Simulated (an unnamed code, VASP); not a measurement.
# Cross-check of HfC (HfC strained to the junction's net) between VASP and the unnamed code

Wanted: the spread between two codes on one cell, functional and k mesh. The cell is generated by rule, not measured, and may not be a known phase. The structure shown is the end of the unnamed-code relaxation below.

Method: plane waves, with VASP 6.6.1 beside it; PBE, in the unnamed code.

The structure was built from a prototype and need not be the compound's stable phase.

**1. The starting structure**

Symmetry: R-3m, No. 166, trigonal system. Conventional cell: a = 3.200 Å, b = 3.200 Å, c = 8.171 Å, α = 90.00°, β = 90.00°, γ = 120.00°. Nearest to Hf lie 6 C at 2.30 Å. C has 6 Hf at 2.30 Å nearest. Farther neighbours are not listed.

**2. The unnamed code: relaxation, PBE**

The unnamed code runs on its default PAW (the set named soft_2) files.

This run makes the geometry at which the two programs are then compared.

input.yaml

```yaml
crystal:
  lattice:
    - [3.2, 0.0, 0.0]
    - [-1.6, 2.7712812921, 0.0]
    - [0.0, 0.0, 8.20500461]
  atoms:
    - { symbol: Hf, position: [0.0, 0.0, 0.0] }
    - { symbol: C, position: [0.3333333333, 0.6666666667, 0.1666666667] }
    - { symbol: Hf, position: [0.6666666667, 0.3333333333, 0.3333333333] }
    - { symbol: C, position: [0.0, 0.0, 0.5] }
    - { symbol: Hf, position: [0.3333333333, 0.6666666667, 0.6666666667] }
    - { symbol: C, position: [0.6666666667, 0.3333333333, 0.8333333333] }
kpoints:
  mp_grid: { grid: [12, 12, 4] }
scf:
  occupations: { method: fermi_dirac, width: 0.1 }
  max_iter: 150
hamiltonian:
  xc: pbe
relax:
  f_tol: 0.01
  max_steps: 40
  cell: { fix: [a, b, angles] }
```

Started as:

```sh
$ dft run input.yaml --threads 4 --pin off --max-ram 10240MiB --backend cpu --events-out ev --progress --plain --runs-dir out
```

Numbers of over 12 decimals in the logs are rounded to 6 here.

Log:

```text
Engine: dft, aarch64-unknown-linux-gnu
Pseudopotentials: kind: paw
Pseudopotential: Hf, paw, valence charge 26, recommended cutoff 420 eV (normal), Hf.paw
Pseudopotential: C, paw, valence charge 4, recommended cutoff 420 eV (normal), C.paw
Functional definition: PBE
  parameter kappa = 0.804
  parameter beta = 0.066725
  exchange = pbe_x(kappa = kappa, mu = beta*pi^2/3)
  correlation = pbe_c(beta = beta)
Crystal: 6 atoms, lattice volume = 72.763 Å³
Basis set: ecut = 420 eV, 1431 PW (Γ), exchange–correlation on 48×48×120 points (8 copies of the dense FFT grid, shifted against one another)
Bands: 54, of which v1, the nominal top of the filled ones, is band 45 counted from 1 (44 counted from 0)
Symmetry: 36 space group operations
Space group: R-3m (ITA 166), of the structure as read, at distance tolerance 4.2e-5 Å
k-points: 69 of 576
Non-local potential: Hf, projectors of the file, l = 0: 3, l = 1: 2, l = 2: 2, l = 3: 3
Non-local potential: C, projectors of the file, l = 0: 2, l = 1: 2, l = 2: 1
PAW form: soft (Blöchl's): semilocal exchange-correlation on the pseudo side does not see the compensation charge
PAW one-centre angular grid: Hf, 590 points (default); XC on 64 Gauss nodes
PAW one-centre angular grid: C, 110 points (default); XC on 64 Gauss nodes
Initial density: superposition of atomic densities (neutral atoms: chi_scale 0, normalization atom), corrected by the library's trained network
Initial wavefunctions: pseudopotential atomic-orbital guess
Functional: x = pbe(κ = 0.804, μ = 0.219515), c = pbe(β = 0.066725)
SCF iter   1: F=—  HF=-47922.248073 eV  |F-HF|=—  |Δ(HF+E_count)|=         —  Δρ=1.44e-3  dr2=1.23e-3  ethr=1.77e-3  ⟨swp⟩=4.9  Hψ=11064  notcnv=0  defer=8
preconditioner: auto → Kerker (q_TF=auto, 2.827 Å⁻¹)  [metal: Δε(μ)=0.106 eV  Ē_g=17.467 eV  σ=0.100 eV  W_gap=0.25  n_scr=36 (ndim 8)  ℏωp=39.9 eV  f_vac=0.000  D(μ)=0.77/eV (n_scr^D=2)]
SCF iter   2: F=—  HF=-47922.247861 eV  |F-HF|=—  |Δ(HF+E_count)|=   2.12e-4  Δρ=7.52e-4  dr2=2.33e-4  ethr=1.36e-6  ⟨swp⟩=2.2  Hψ=7321  notcnv=0  defer=18
SCF iter   3: F=—  HF=-47922.247881 eV  |F-HF|=—  |Δ(HF+E_count)|=   1.93e-5  Δρ=2.57e-4  dr2=3.23e-5  ethr=2.59e-7  ⟨swp⟩=2.1  Hψ=4652  notcnv=0  defer=18
SCF iter   4: F=—  HF=-47922.247888 eV  |F-HF|=—  |Δ(HF+E_count)|=   7.95e-6  Δρ=8.19e-5  dr2=4.48e-6  ethr=3.58e-8  ⟨swp⟩=2.1  Hψ=6449  notcnv=0  defer=18
SCF iter   5: F=—  HF=-47922.247881 eV  |F-HF|=—  |Δ(HF+E_count)|=   7.36e-6  Δρ=4.31e-5  dr2=7.72e-7  ethr=4.98e-9  ⟨swp⟩=2.3  Hψ=6918  notcnv=0  defer=18
SCF iter   6: F=-47922.247881 eV  HF=-47922.247881 eV  |F-HF|=1.87e-8  |Δ(HF+E_count)|=   1.58e-7  Δρ=7.21e-6  dr2=1.90e-8  ethr=1.11e-10  ⟨swp⟩=5.2  Hψ=18914  notcnv=0
SCF 1 converged in 6 iterations: F = -47922.247881 eV  dr2 = 1.90e-8
  greatest PAW one-centre occupation: 0.998 electrons in one spin orbital (limit 2), on the Hf atom at site 4 (counted from 0), in its partial waves of l = 0
relax step   1: F+E_penalty+E_count = -47922.24788127 eV  Δ(F+E_penalty+E_count) = +0.000e0 eV  max|allowed force component| = 3.611e-26 eV/Å  Δτ_max = 0.0000 Å  P = +9.215 GPa  Ω = 72.763 Å³  fix = [a, b, alpha, beta, gamma]  reactions: a +14.924, b +14.924 GPa  (6 SCF iters, dr2 threshold 1.00e-7 eV, accepted)
[...]
relax step   2: F+E_penalty+E_count = -47922.24698096 eV  Δ(F+E_penalty+E_count) = +9.003e-4 eV  max|allowed force component| = 9.102e-27 eV/Å  Δτ_max = 0.0000 Å  P = +12.010 GPa  Ω = 72.030 Å³  energy of the carried Pulay correction = +1.191e-3 eV  fix = [a, b, alpha, beta, gamma]  (5 SCF iters, dr2 threshold 6.00e-7 eV, rejected (line search))
[...]
relax step   3: F+E_penalty+E_count = -47922.25046777 eV  Δ(F+E_penalty+E_count) = -2.587e-3 eV  max|allowed force component| = 3.056e-29 eV/Å  Δτ_max = 0.0000 Å  P = +10.350 GPa  Ω = 72.461 Å³  energy of the carried Pulay correction = +4.891e-4 eV  fix = [a, b, alpha, beta, gamma]  reactions: a +15.536, b +15.536 GPa  (9 SCF iters, accepted)
[...]
relax step   4: F+E_penalty+E_count = -47922.24997969 eV  Δ(F+E_penalty+E_count) = +4.881e-4 eV  max|allowed force component| = 1.370e-28 eV/Å  Δτ_max = 0.0000 Å  P = +10.344 GPa  Ω = 72.461 Å³  fix = [a, b, alpha, beta, gamma]  reactions: a +15.533, b +15.533 GPa  stress off target by 3.31e-2 GPa on what of the cell is left free  SCF on the basis re-selected at this cell (its energy is not comparable with the rows above)  (5 SCF iters)
basis re-selected at this cell: Δ(F+E_penalty+E_count) = +4.881e-4 eV, ΔP = -0.006 GPa vs the last step (what re-selecting the basis moved, of the pressure what is left beyond the Pulay correction that the steps carried, after the strain that the cell walked since its last selection, with what the two solves' SCF thresholds leave and, on support functions, any second-order correction that the steps lacked; it is no m [...]
SCF converged after 5 iterations
Free energy (F): -47922.249980 eV
Harris-Foulkes:  -47922.249980 eV  (|F-HF|=2.91e-11)
Internal energy: -47922.223374 eV  (E = F + TS)
E sigma→0 (E₀):  -47922.236677 eV
Entropy (-TS):   -0.026605 eV (-4.434 meV/atom)
Fermi energy:    21.031386 eV
--- Per-component energies (eV) ---
  E_band       = 423.413084
  E_kinetic    = 1543.786114
  E_local      = -14639.328423  (includes V_loc(G=0)·N_el)
  E_nonlocal   = -3649.357574
  E_hartree    = 6954.709991
  E_xc         = -1049.980053
  E_vxc        = -985.109054  (∫ρ·V_xc dr)
  E_paw        = -21082.351458  (= ΣΔE_a)
  E_vpaw       = 4244.001682  (= ΣTr[D̂ρ^β])
  E_aug_tail   = 0.000016  (compensation charges beyond the density's cutoff)
  E_ewald      = -15999.701986
  E_smearing   = -0.026605  (= −TS)
  E_closure    = 0.000000  (closes the sum)
  Σ components = -47922.249980   (vs F -47922.249980, Δ=0.00e0)
--- Forces (eV/Å), atoms counted from 1 ---
  atom   1  Hf     0.00000000     0.00000000     0.00000000
  atom   2  C      0.00000000    -0.00000000     0.00000000
  atom   3  Hf     0.00000000     0.00000000     0.00000000
  atom   4  C      0.00000000    -0.00000000     0.00000000
  atom   5  Hf     0.00000000     0.00000000     0.00000000
  atom   6  C     -0.00000000     0.00000000     0.00000000
  max |Σ_I F_I| component: 1.29e-28 eV/Å
--- Stress (GPa, compression-positive) ---
       15.533232      -0.000000      -0.000000
        0.000000      15.533232       0.000000
        0.000000       0.000000      -0.033135
  P = ⅓ Tr σ = 10.3444 GPa (103.444 kbar)
--- Relaxed structure (3 steps of the walk, 2 accepted, 1 SCFs on fresh bases) ---
  F+E_penalty+E_count = -47922.24997969 eV   max|allowed force component| = 1.370e-28 eV/Å   (the final SCF, on the basis selected at the relaxed cell)
  cell:  # Å, volume = 72.4610 Å³
    - [3.200000, 0, 0]
    - [-1.600000, 2.771281, 0]
    - [0, 0, 8.170975]
  atoms:
    - { symbol: Hf, position: [0, 0, 0] }
    - { symbol: C, position: [0.333333, 0.666667, 0.166667] }
    - { symbol: Hf, position: [0.666667, 0.333333, 0.333333] }
    - { symbol: C, position: [0, 0, 0.5] }
    - { symbol: Hf, position: [0.333333, 0.666667, 0.666667] }
    - { symbol: C, position: [0.666667, 0.333333, 0.833333] }
```

It took 14 s on 4 threads of Arm Neoverse V2, shared host; peak memory 0.55 GiB.

In the SCF lines HF is the Harris–Foulkes energy and dr2 the Hartree energy of the density residual, in eV; the loop may stop once dr2 is under the threshold and the program's other checks hold. Hψ counts applications of the Hamiltonian.

**3. VASP: single point, PBE**

The same cell, functional, mesh and smearing now go to VASP, with its own data sets.

Lines of VASP's logs that name or quote its potential files are left out.

INCAR

```
SYSTEM = HfC
PREC = Accurate
ENCUT = 600
EDIFF = 1E-06
NELM = 120
ISMEAR = -1
SIGMA = 0.1
LREAL = .FALSE.
ALGO = Normal
GGA = PE
NBANDS = 27
LASPH = .TRUE.
LORBIT = 11
LWAVE = .FALSE.
LCHARG = .FALSE.
ISIF = 2
GGA_COMPAT = .FALSE.
KPAR = 2
```

POSCAR

```
HfC
1.0
    3.2000000000      0.0000000000      0.0000000000
   -1.6000000000      2.7712812921      0.0000000000
    0.0000000000      0.0000000000      8.1709746494
Hf C
3 3
Direct
    0.0000000000      1.0000000000      1.0000000000
    0.6666666667      0.3333333333      0.3333333333
    0.3333333333      0.6666666667      0.6666666667
    0.3333333333      0.6666666667      0.1666666667
    0.0000000000      1.0000000000      0.5000000000
    0.6666666667      0.3333333333      0.8333333333
```

KPOINTS

```
Automatic mesh
0
Gamma
12 12 4
0 0 0
```

PAW data sets: Hf_pv and C (PBE family, release 64).

Started as:

```sh
$ mpirun -np 2 vasp_std
```

Log:

```text
[banner, memory and clock lines left out]
running    2 mpi-ranks, on    1 nodes
 distrk:  each k-point on    1 cores,    2 groups
 distr:  one band on    1 cores,    1 groups

 POSCAR found type information on POSCAR HfC
 POSCAR found :  2 types and       6 ions
 LDA part: xc-table for (Slater+PW92), standard interpolation
 POSCAR, INCAR and KPOINTS ok, starting setup
 FFT: planning ... GRIDC
 FFT: planning ... GRID_SOFT
 FFT: planning ... GRID
 WAVECAR not read
 entering main loop
       N       E                     dE             d eps       ncg     rms          rms(c)
DAV:   1     0.184502388055E+03    0.18450E+03   -0.25234E+04  3726   0.170E+03
DAV:   2    -0.607676494733E+02   -0.24527E+03   -0.23842E+03  4638   0.375E+02
DAV:   3    -0.722263004800E+02   -0.11459E+02   -0.11217E+02  4654   0.598E+01
DAV:   4    -0.723653300297E+02   -0.13903E+00   -0.13885E+00  4776   0.708E+00
DAV:   5    -0.723665487038E+02   -0.12187E-02   -0.12182E-02  4724   0.644E-01    0.106E+02
DAV:   6    -0.631156594285E+02    0.92509E+01   -0.65399E+01  4045   0.284E+01    0.730E+01
DAV:   7    -0.631072690712E+02    0.83904E-02   -0.45037E+00  4245   0.103E+01    0.168E+01
DAV:   8    -0.629841722755E+02    0.12310E+00   -0.62647E-01  4627   0.298E+00    0.281E+00
DAV:   9    -0.629766830605E+02    0.74892E-02   -0.63119E-02  4366   0.126E+00    0.253E+00
DAV:  10    -0.629752391096E+02    0.14440E-02   -0.90451E-03  4395   0.458E-01    0.460E-01
DAV:  11    -0.629751739773E+02    0.65132E-04   -0.45164E-04  4446   0.135E-01    0.436E-01
DAV:  12    -0.629751664130E+02    0.75643E-05   -0.54607E-05  4791   0.358E-02    0.103E-01
DAV:  13    -0.629751675186E+02   -0.11056E-05   -0.22637E-06  3736   0.892E-03    0.119E-02
DAV:  14    -0.629751675491E+02   -0.30494E-07   -0.11413E-07  2469   0.260E-03
   1 F= -.62975168E+02 E0= -.62961963E+02  d E =-.264099E-01
```

Parts of OUTCAR (step 3):

```text
ion  position               nearest neighbor table
   1  0.000  0.000  0.000-   4 2.30   6 2.30   4 2.30   6 2.30   6 2.30   4 2.30   2 3.29   3 3.29
                             3 3.29   2 3.29   3 3.29   2 3.29
   2  0.667  0.333  0.333-   4 2.30   4 2.30   4 2.30   5 2.30   5 2.30   5 2.30   1 3.29   1 3.29
                             1 3.29   3 3.29   3 3.29   3 3.29
   3  0.333  0.667  0.667-   6 2.30   6 2.30   6 2.30   5 2.30   5 2.30   5 2.30   1 3.29   1 3.29
                             1 3.29   2 3.29   2 3.29   2 3.29
   4  0.333  0.667  0.167-   2 2.30   2 2.30   2 2.30   1 2.30   1 2.30   1 2.30
   5  0.000  0.000  0.500-   2 2.30   3 2.30   3 2.30   2 2.30   2 2.30   3 2.30
   6  0.667  0.333  0.833-   3 2.30   3 2.30   3 2.30   1 2.30   1 2.30   1 2.30

  LATTYP: Found a hexagonal cell.
 ALAT       =     3.2000000000
 C/A-ratio  =     2.5534295779

 Subroutine GETGRP returns: Found 12 space group operations
 (whereof 12 operations were pure point group operations)

The static configuration has the point symmetry D_3d.

 Found     69 irreducible k-points:

   k-points           NKPTS =     69   k-points in BZ     NKDIM =     69   number of bands    NBANDS=     27

   dimension x,y,z NGX =    28 NGY =   28 NGZ =   70
   dimension x,y,z NGXF=    56 NGYF=   56 NGZF=  140

   ENCUT  =  600.0 eV  44.10 Ry    6.64 a.u.   6.39  6.39 16.32*2*pi/ulx,y,z

   NELECT =      42.0000    total number of electrons

 k-points in reciprocal lattice and weights: Automatic mesh
   0.00000000  0.00000000  0.00000000       0.002
   0.08333333 -0.00000000  0.00000000       0.010
   0.16666667  0.00000000  0.00000000       0.010
   0.25000000 -0.00000000  0.00000000       0.010
   0.33333333  0.00000000  0.00000000       0.010
   0.41666667 -0.00000000  0.00000000       0.010
   0.50000000 -0.00000000  0.00000000       0.005
   0.08333333  0.08333333  0.00000000       0.010
   0.16666667  0.08333333  0.00000000       0.021
[...]
0.33333333  0.25000000  0.50000000       0.021
   0.33333333  0.33333333  0.50000000       0.003

 average (electrostatic) potential at core
       1 -34.9997       2 -34.9997       3 -34.9997       4 -47.2901       5 -47.2901
       6 -47.2901

 E-fermi :   6.2660

 k-point     1 :       0.0000    0.0000    0.0000
  band No.  band energies     occupation
    ...
     14       1.6041      2.00000
     15       3.9555      2.00000
     16       3.9555      2.00000
     17       3.9555      2.00000
     18       3.9555      2.00000
     19       7.0893      0.00053
     20       7.2408      0.00012
     21       7.3903      0.00003
     22       7.3903      0.00003
     23       7.8537      0.00000
    ...

 k-point     2 :       0.0833   -0.0000    0.0000
  band No.  band energies     occupation
    ...
     15       3.7970      2.00000
     16       3.8318      2.00000
     17       4.0658      2.00000
     18       4.2192      2.00000
     19       6.2498      1.08061
     20       6.4458      0.28413
     21       6.7513      0.01549
     22       7.4467      0.00001
     23       8.3152      0.00000
     24       8.3507      0.00000
    ...

 k-point     3 :       0.1667    0.0000    0.0000
  band No.  band energies     occupation
    ...
     17       3.9373      2.00000
     18       4.6420      2.00000
     19       4.7405      2.00000
     20       5.4190      1.99958
     21       5.8991      1.95027
     22       7.6423      0.00000
     23       8.1226      0.00000
     24       8.9599      0.00000
     25       9.0089      0.00000
     26       9.8940      0.00000
    ...

  Total        6.7610678      6.7610678     -0.2890503      0.0000000     -0.0000000      0.0000000
  in kB      149.4931948    149.4931948     -6.3911576      0.0000000     -0.0000000      0.0000000
  external PRESSURE =      97.5317440 kB  Pullay stress =       0.0000000 kB

  energy-cutoff  :      600.00
  volume of cell :       72.46
      direct lattice vectors                 reciprocal lattice vectors
     3.200000000  0.000000000  0.000000000     0.312500000  0.180421959  0.000000000
    -1.600000000  2.771281292  0.000000000     0.000000000  0.360843918  0.000000000
     0.000000000  0.000000000  8.170974649     0.000000000  0.000000000  0.122384421

 POSITION                                       TOTAL-FORCE (eV/Angst)
 -----------------------------------------------------------------------------------
      0.00000      0.00000      0.00000        -0.000000     -0.000000     -0.000000
      1.60000      0.92376      2.72366         0.000000     -0.000000     -0.000000
     -0.00000      1.84752      5.44732         0.000000      0.000000      0.000000
     -0.00000      1.84752      1.36183        -0.000000      0.000000     -0.000000
      0.00000      0.00000      4.08549        -0.000000     -0.000000     -0.000000
      1.60000      0.92376      6.80915         0.000000     -0.000000     -0.000000
 -----------------------------------------------------------------------------------
    total drift:                               -0.000000      0.000000      0.000000

  FREE ENERGIE OF THE ION-ELECTRON SYSTEM (eV)
  ---------------------------------------------------
  free  energy   TOTEN  =       -62.9751675491 eV

  energy  without entropy=      -62.9487576911  energy(sigma->0) =      -62.96196262

 total charge
# of ion       s       p       d       tot
------------------------------------------
    1        0.322   6.666   1.730   8.718
    2        0.322   6.666   1.730   8.718
    3        0.322   6.666   1.730   8.718
    4        0.878   1.537   0.000   2.415
    5        0.878   1.537   0.000   2.415
    6        0.878   1.537   0.000   2.415
--------------------------------------------------
tot          3.599  24.608   5.190  33.397

[... 3 further parts left out ...]
```

The run ends at a pressure of 9.75 GPa.

**4. Comparison**

Known differences besides the potentials themselves: the data sets hold 90 valence electrons in the unnamed code (on its default PAW (the set named soft_2) files) and 42 in VASP; the cutoff is 420 eV in the unnamed code and 600 eV in VASP; the unnamed code's pressure holds a Pulay correction, VASP's none. Total energies have different zeros and are not compared.

Compared:

```csv
quantity,unnamed code,VASP,difference
pressure (GPa),10.34,9.75,+0.59
```

**5. Outcome**

```json
{
 "difference in pressure (single point, PBE)": "0.59 GPa"
}
```

**Reading.** The difference in pressure is 0.59 GPa (single point, PBE), within the 1 GPa picked in this series as the mark of a large difference. The data sets hold unlike numbers of valence electrons (90 in the unnamed code and 42 in VASP), so part of the differences may come from the potentials. How closely two codes agree says nothing of how well the functional describes the real material.

[Lines on the potential files, build, host, timing and source positions are cut from VASP's logs without a mark.]

[Logs are printed without paths, hosts, clocks, repeated set-up lines and the standing remarks that a program may print on its own settings, such as how far it seeks lower states.]

[Hosts, paths, dates, database ids (printed as entryN), source tags and the programs' standing remarks are cut or masked in the printed files.]

[VASP runs that did not converge can be left out without a line of their own.]
